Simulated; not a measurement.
Polymorphs and borrowed structures of ZrTiO4

ZrTiO4 was placed in 5 structures, borrowed from other compounds or built from prototypes, and relaxed with PBEsol and then r2SCAN+rVV10, symmetry kept. Energies are static, from a final single point; gaps are the least over its mesh and special points. Simulated, non-magnetic, generated structures, which need not be known phases.

| start | ends in | volume (Å³/atom) | energy, r2SCAN+rVV10 (meV/atom) | gap, r2SCAN+rVV10 (eV) | shaken (PBEsol) |
| --- | --- | --- | --- | --- | --- |
| NdInCu4 type (No. 216) | F-43m | 9.84 | 3324 | metal | falls 3176 meV |
| NaHoF4 type (No. 123) | P4/mmm | 10.05 | 0 | 1.72 | falls 90 meV |
| InPS4 type (No. 82) | F-43m | 27.32 | 144 | 4.49 | returns (6 atoms) |
| BPS4 type (No. 23) | I-42m | 12.15 | 233 | 2.26 | falls 352 meV |
| WOF4 type (No. 79) | I4 | 10.46 | 586 | 0.28 | falls 565 meV |

Energies count from the lowest cell; the last column tells what a randomly displaced small cell does when relaxed without symmetry, which tests only the distortions that fit it.

Of the symmetric cells the lowest is the one started from NaHoF4 type (No. 123), which ends in P4/mmm (No. 123), 144 meV an atom below the next (InPS4 type (No. 82)). With PBEsol alone and the shaken cells counted, the lowest of the cells computed is the shaken one from BPS4 type (No. 23) (C2), about 140 meV an atom below the lowest symmetric cell, that from NaHoF4 type (No. 123). Other structures, not tried here, could lie lower.

The cells shaken are PBEsol's, whose volumes can differ from those tabled by ten per cent. The falls are PBEsol's, in meV an atom on the shaken cell's own mesh; a cell that falls isn't a minimum, and its place in the table may change once it distorts.

The cells in order of energy (the first three):
- NaHoF4 type (No. 123): P4/mmm, 10.05 Å³ an atom. Zr is surrounded by 8 O at 2.17 Å; Ti is surrounded by 8 O at 2.11 Å; O is surrounded by 2 Ti at 2.11 Å and 2 Zr at 2.17 Å.
- InPS4 type (No. 82): F-43m, 27.32 Å³ an atom. Around Zr lie 4 O at 1.95 Å; around Ti lie 4 O at 1.81 Å; around O lie 1 Ti at 1.81 Å and 1 Zr at 1.95 Å.
- BPS4 type (No. 23): I-42m, 12.15 Å³ an atom. Zr has 8 O at 2.08–2.56 Å; Ti has 4 O at 1.82 Å; O has 1 Ti at 1.82 Å and 2 Zr at 2.08–2.56 Å.

The lowest symmetric cell:
```xyz
6
Lattice="3.4921 0.0000 0.0000 0.0000 3.4921 0.0000 0.0000 0.0000 4.9465" Properties=species:S:1:pos:R:3 pbc="T T T"
Zr    0.0000    0.0000    0.0000
Ti    1.7460    1.7460    2.4732
O     1.7460    0.0000    3.6614
O     0.0000    1.7460    1.2851
O     1.7460    0.0000    1.2851
O     0.0000    1.7460    3.6614
```

For some runs the program warns that the potential is rough where the density is thin, which bears on empty states near the vacuum.

Wall times with 6 atoms in the input: r2SCAN+rVV10 single point (5 runs), 13 to 36 s each; r2SCAN+rVV10 relaxation (5 runs), 26 s to 2.4 min each; PBEsol relaxation (10 runs), 12 s to 11 min each. They ran on 2 threads of Arm Neoverse V1 or Arm Neoverse V2. Launch command: `dft run input.yaml --threads 2 --pin off --max-ram 2211MiB --backend cpu --events-out ev --progress --plain --runs-dir out`. This isn't a like-for-like benchmark. The hosts were shared, and the program was a development build.
